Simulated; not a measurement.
## CsH (CsCl type): G0W0 against its settings

CsH (CsCl type), relaxed with r2SCAN; one-shot G0W0 without spin-orbit coupling. Simulation only: spin-unpolarised, and no claim that this is the phase found in nature.

```yaml
crystal:
  lattice:
    - [3.81309, 0.00000, 0.00000]
    - [0.00000, 3.81309, 0.00000]
    - [0.00000, 0.00000, 3.81309]
  atoms:
    - { symbol: Cs, position: [0.00000, 0.00000, 0.00000] }
    - { symbol: H, position: [0.50000, 0.50000, 0.50000] }
```

Gaps are read over the mesh points alone. G0W0 values are finite-basis, finite-mesh values.

| start | potentials | frequency model | mesh | empty bands | screening cutoff (eV) | Kohn-Sham gap (eV) | G0W0 gap (eV) |
| --- | --- | --- | --- | --- | --- | --- | --- |
| r2SCAN | PAW | contour deformation | 4×4×4 | 125 | 100 | 3.18 | 4.74 |
| r2SCAN | PAW | contour deformation | 4×4×4 | 304 | 180 | 3.18 | 4.78 |
| r2SCAN | PAW | contour deformation | 4×4×4 | 589 | 260 | 3.18 | 4.80 |
| HSE06 | PAW | contour deformation | 4×4×4 | 304 | 180 | 3.62 | 5.03 |
| PBE | PAW | contour deformation | 4×4×4 | 304 | 180 | 2.68 | 4.43 |
| PBE0 | PAW | contour deformation | 4×4×4 | 304 | 180 | 4.31 | 5.29 |
| r2SCAN | PAW | Godby-Needs pole | 4×4×4 | 304 | 180 | 3.18 | 4.88 |
| r2SCAN | PAW | contour deformation | 6×6×6 | 90 | 80 | 3.18 | 4.71 |
| r2SCAN | norm-conserving | contour deformation | 4×4×4 | 304 | 180 | 3.18 | 4.79 |

The quasiparticle gap on this mesh is 4.80 eV (R to X), against 3.18 eV from r2SCAN: +1.62 eV. Renormalisation factors Z lie between 0.74 and 0.83.

Raising bands and cutoff together moves the gap by +0.05 eV (100 to 180 eV), then +0.02 eV (180 to 260 eV); the last step is small, which bounds nothing strictly. Starting from HSE06 (3.62 eV against r2SCAN's 3.18 eV) gives 5.03 eV, +0.24 eV from G0W0@r2SCAN at the same screening cutoff. Starting from PBE (2.68 eV against r2SCAN's 3.18 eV) gives 4.43 eV, -0.35 eV from G0W0@r2SCAN at the same screening cutoff. Starting from PBE0 (4.31 eV against r2SCAN's 3.18 eV) gives 5.29 eV, +0.50 eV from G0W0@r2SCAN at the same screening cutoff. The Godby-Needs plasmon pole differs from contour deformation by +0.09 eV. Norm-conserving potentials (wave cutoff 1180 eV against 500 eV) shift the quasiparticle gap by 0.00 eV and the r2SCAN gap by 0.00 eV. r2SCAN runs take a wave cutoff of 500 eV.

The program warns that the k mesh is coarse for exact exchange in some of these runs, so their gaps aren't converged.

Run times: 9 timed runs behind this (inputs of 2 atoms) took 3 to 12 s of wall time each (median 7.7 s), on one NVIDIA H100 GPU, with 2 threads of AMD EPYC 7R13 (Zen 3). The hosts were shared, so the times are rough. The program was a development build.
